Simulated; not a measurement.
All numbers below come from DFT PBE, scalar-relativistic, plane waves, PAW. All cells share a 420 eV cutoff and Γ-centred k meshes spaced about 0.3 Å⁻¹ or finer (0.25 for metals, 2π included). No spin polarisation.

These are static total energies at zero pressure.

Two relaxed structures of YbCu2Te4:

A.

```cif
data_structure
_symmetry_space_group_name_H-M 'I-42m'
_symmetry_Int_Tables_number 121
_cell_length_a 6.7321
_cell_length_b 6.7321
_cell_length_c 7.6273
_cell_angle_alpha 90.000
_cell_angle_beta 90.000
_cell_angle_gamma 90.000
_cell_volume 345.68
loop_
_atom_site_label
_atom_site_type_symbol
_atom_site_symmetry_multiplicity
_atom_site_Wyckoff_symbol
_atom_site_fract_x
_atom_site_fract_y
_atom_site_fract_z
_atom_site_occupancy
Yb1 Yb 2 a 0.00000 0.00000 0.00000 1
Cu1 Cu 4 c 0.50000 0.00000 0.00000 1
Te1 Te 8 i 0.29908 0.29908 0.14544 1
```

B.

```cif
data_structure
_symmetry_space_group_name_H-M 'Amm2'
_symmetry_Int_Tables_number 38
_cell_length_a 7.8359
_cell_length_b 6.5485
_cell_length_c 8.7676
_cell_angle_alpha 90.000
_cell_angle_beta 90.000
_cell_angle_gamma 90.000
_cell_volume 449.90
loop_
_atom_site_label
_atom_site_type_symbol
_atom_site_symmetry_multiplicity
_atom_site_Wyckoff_symbol
_atom_site_fract_x
_atom_site_fract_y
_atom_site_fract_z
_atom_site_occupancy
Yb1 Yb 2 a 0.00000 0.50000 0.01982 1
Cu1 Cu 2 b 0.50000 0.50000 0.73522 1
Cu2 Cu 2 a 0.00000 0.50000 0.68133 1
Te1 Te 8 f 0.24228 0.74957 0.75733 1
```

**Question.** Which form is favoured at zero pressure, and by what margin per atom?

**Answer.** B is lower, by 34 meV/atom. A has space group I-42m (No. 121), 24.7 Å³/atom and no gap on its mesh; B has space group Amm2 (No. 38), 32.1 Å³/atom and no gap. The lower one is the more open, so pressure narrows the difference. In A, around Yb lie 4 Te at 3.06 Å, 4 Te at 3.31 Å and 4 Cu at 3.37 Å; Cu is surrounded by 4 Te at 2.67 Å and 2 Yb at 3.37 Å; around Te lie 2 Cu at 2.67 Å, 1 Yb at 3.06 Å and 1 Yb at 3.31 Å. In B, Yb is surrounded by 1 Cu at 2.97 Å, 8 Te at 3.26–3.40 Å and 2 Cu at 3.57 Å; around Cu on its first site lie 4 Te at 2.61 Å; around Te lie 2 Cu at 2.59–2.61 Å, 2 Yb at 3.26–3.40 Å and 2 Te at 3.27–3.28 Å; 1 more site not described. Both come from trial cells of a structure search, whose lowest cell (Cmmm, 30.9 Å³/atom) lies 22 meV/atom below the lower of the two.

Spin–orbit coupling, which can matter for Te, is left out. In such compounds of Cu and Yb a zero gap at this level may well be an artefact, since no Hubbard U is applied. Trial moments fell under 0.15 μB along the way in I-42m and Amm2; another start might hold them. With atoms moved at random, B ended within 5 meV/atom of its own energy, in a cell of lower symmetry. Other cells relaxed within their symmetry can be saddle points. Some structure types and database cells were kept out of the candidates from the start, so a known form may be missing.

Wall-clock times with 7 atoms in the input, where recorded: PBE single point (2 runs), 30 to 50 s each; PBE cell relaxation (3 runs), 1.7 to 2.6 min each. They ran on one thread of AMD EPYC 9R45 (Zen 5). Launch command: `dft run input.yaml --threads 1 --pin off --max-ram 2560MiB --backend cpu --events-out ev --progress --plain --runs-dir out`. This isn't a like-for-like benchmark. The hosts were shared with other jobs. The program was a development build.
